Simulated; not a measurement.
## LiAl3: stable or not

It was reached by relaxing an invented guess, and it needn't be the stable form of this composition.

Computed with DFT PBE, scalar-relativistic, plane waves, PAW. Settings of the last relaxation (4-atom cell): 420 eV, 18×18×6 k points, Gaussian smearing of 0.10 eV, no spin polarisation.

```yaml
crystal:
  lattice:
    - [2.89171, 0.00000, 0.00000]
    - [-1.44585, 2.50429, 0.00000]
    - [0.00000, 0.00000, 9.18869]
  atoms:
    - { symbol: Li, position: [0.00000, 0.00000, 0.50000] }
    - { symbol: Al, position: [0.66667, 0.33333, 0.75145] }
    - { symbol: Al, position: [0.00000, 0.00000, 0.00000] }
    - { symbol: Al, position: [0.33333, 0.66667, 0.24855] }
```

The zero of energy is the elements' standard structures at the same level; no fitted shifts are applied.

Problem. These tests were run: energy against the elements; random kick, then relaxation without symmetry; phonons at Γ. What do they show?

Solution.

```csv
test,result
energy against the elements,−0.02 eV/atom
"random kick, then relaxation without symmetry",returns
phonons at Γ,lowest optical mode 103 cm⁻¹
```

It fails none of these tests outright. Other phases of the system weren't compared here, so this isn't yet thermodynamic stability. Phonons away from Γ weren't computed. Undecided within the accuracy: energy against the elements.

The k mesh leaves some 4 meV/atom of noise in the energy of each metallic cell. The kick test ran on a coarse mesh. The run for the phonons used an 18×18×6 k mesh and Fermi–Dirac smearing of 0.15 eV.

Wall time of the runs, where recorded: PBE single point (4 atoms), 1.2 s; PBE cell relaxation (2 runs, 4 atoms), 5.2 to 49 s each; PBE phonon run, 3.7 min. They ran on one thread of Arm Neoverse V1. Launch command: `dft run input.yaml --threads 1 --pin off --max-ram 2048MiB --backend cpu --events-out ev --progress --plain --runs-dir out`. The times give a sense of scale, and aren't a controlled comparison. The hosts were shared with other jobs. The program was a development build.
